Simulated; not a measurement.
**Ge3Bi2 polymorphs, one row open**

Computed with DFT PBE, scalar-relativistic, plane waves, PAW. All cells share a 420 eV cutoff and Γ-centred k meshes spaced at most about 0.3 Å⁻¹ (about 0.25 or finer for metals, 2π included). No spin polarisation.

These are static total energies at zero pressure. Rows are sorted by volume; energies count from the lowest form computed. Coordination counts Ge atoms around Bi (those within 1.25 times the shortest such distance or 1.15 times the sum of covalent radii; a plus sign parts nearer from farther groups; the shortest distance is added where it is long for a bond; a slash parts the counts of unlike sites).

```
row                         form    source  atoms                   coordination  V (Å³/atom)  gap on mesh (eV)  ΔE (meV/atom)
  1  anti-tetradymite type, R-3m  invented      5                           Bi 6         25.6                 0              0
  2                     P6_3/mmc  invented     10              Bi 3+1 from 3.3 Å         26.2                 0             34
  3                        P-4m2  invented      5                           Bi 7         26.6                 0             46
  4                         Cmmm  invented      5                           Bi 2         26.7                 0              ?
  5                        Pm-3m  invented     10  Bi 8 from 3.5 Å/24 from 4.7 Å         26.8                 0             98
```

The cell of row 4:

```cif
data_structure
_symmetry_space_group_name_H-M 'P 1'
_symmetry_Int_Tables_number 1
_cell_length_a 6.9333
_cell_length_b 6.9333
_cell_length_c 3.2032
_cell_angle_alpha 90.000
_cell_angle_beta 90.000
_cell_angle_gamma 119.755
_cell_volume 133.68
loop_
_atom_site_label
_atom_site_type_symbol
_atom_site_fract_x
_atom_site_fract_y
_atom_site_fract_z
_atom_site_occupancy
Ge1 Ge 0.50000 0.50000 0.50000 1
Ge2 Ge 0.81333 0.81333 0.00000 1
Ge3 Ge 0.18667 0.18667 0.00000 1
Bi1 Bi 0.00000 0.50000 0.00000 1
Bi2 Bi 0.50000 0.00000 0.00000 1
```

Problem. Estimate the missing energy, and say where the row ranks.

Solution. 95 meV/atom, which puts it above row 3 and level, within the accuracy, with row 5. Counting Ge atoms around Bi, row 4 has Bi 2 and the lowest form (row 1) has Bi 6. Row 4 and the lowest form (row 1) both hold Ge–Ge nets.

An observed structure of this formula, if there is one, may be missing.

For metals, differences of a few meV/atom aren't resolved. These runs have no spin–orbit coupling, which can matter for Bi. Cells relaxed within their symmetry can be saddle points. Some structure types and database cells were kept out of the candidates from the start, so a known form may be missing.
